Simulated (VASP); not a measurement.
Lu2Se3 in VASP: the effect of functional

Lu2Se3:

```
Lu Se
1.0
     4.05058    0.00000    0.00000
    -2.02529    3.50791    0.00000
     0.00000    0.00000   10.60520
Lu Se
2 3
Direct
  0.66667 0.33333 0.17519
  0.33333 0.66667 0.82481
  0.66667 0.33333 0.69599
  0.33333 0.66667 0.30401
  0.00000 0.00000 0.00000
```

The cell was built by a generator and needn't be a form met in nature.

Alike in all runs:

* Program: VASP 6.6.1
* Task: band structure
* Potentials or basis: VASP PAW PBE potentials, release 64 (Lu, Se)
* Cutoff: 520 eV
* k mesh: 6 × 6 × 3
* Occupations: fermi-dirac, width 0.05 eV
* Spin: no spin polarisation

```csv
functional,gap on the mesh (eV),pressure (GPa),largest force (eV/Å)
LDA,1.78,-3.9,0.43
PBE,1.93,0.2,0.04
PBEsol,1.85,-2.2,0.23
RPBE,2.01,2.0,0.20
revPBE,1.99,1.5,0.15
BLYP,2.00,2.8,0.23
AM05,1.88,-1.9,0.25
PW91,?,?,?
r2SCAN,2.36,-0.7,0.14
SCAN,2.32,-1.6,0.26
```

What does the run with functional PW91 give?

gap on the mesh 1.92 eV; pressure 0.2 GPa; largest force 0.02 eV/Å.

Caveats: spin-orbit coupling is left out, which moves the levels of the heavy elements; the PAW data sets were made with another functional, which shifts forces and pressure a little (some runs); this functional lacks dispersion, which binds the layers, so the pressure and a relaxed spacing across them are unreliable (some runs).

A k mesh can miss the band edges.

Cost: 10 timed runs behind this (inputs of 5 atoms) took 8.9 to 33 min of wall time each (median 9.6 min), on one MPI rank of Intel Xeon Platinum 8488C (Sapphire Rapids). Of these: PBE band structure, 8.9 min; LDA band structure, 9.4 min; BLYP band structure, 9.5 min; AM05 band structure, 9.6 min; RPBE band structure, 9.7 min; SCAN band structure, 33 min. Each time covers all that its run computed. The hosts were shared with other jobs, which can slow a run.
